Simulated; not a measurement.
Two states of VO$_{2}$

```
V O
1.0
     4.55259    0.00000    0.00000
     0.00000    4.55259    0.00000
     0.00000    0.00000    2.99265
V O
2 4
Cartesian
  0.0000 0.0000 0.0000
  2.2763 2.2763 1.4963
  1.3840 1.3840 0.0000
  3.1686 3.1686 0.0000
  3.6603 0.8923 1.4963
  0.8923 3.6603 1.4963
```

Level: PBE, with U_eff = 2.34 eV on V d (all-electron-ortho-atomic projectors); 420 eV; 5×5×8 Γ-centred mesh; fermi-dirac occupations (width 0.1 eV); the program, fixed geometry.

State A: V1 up, V2 down (collinear spin). State B: V1 up, V2 up (collinear spin).

Q: Which state is lower, and how do they differ?

A: State B is lower by 6.7 meV an atom at zero smearing; in free energy at this smearing B lies -7.2 meV an atom from A.

```
state  free energy (meV/atom)  largest moment in a small sphere (μB)  net moment (μB/cell)  gap on mesh (eV)  pressure (GPa)  largest force (eV/Å)
    A                     7.2                                   0.82                  0.00              0.85            -3.9                  0.42
    B                     0.0                                   0.88                  2.00              0.57            -3.9                  0.42
```

Origin: a known structure type with other elements, at an estimated volume, so it need not be a known compound. Caveats: an odd or shifted mesh can miss the band edges, so this level's true gap may be smaller.

Cost: of two timed runs behind this (inputs of 6 atoms), the shorter took 67 s of wall time and the longer 71 s, on one thread (processor not recorded). The program was a development build.
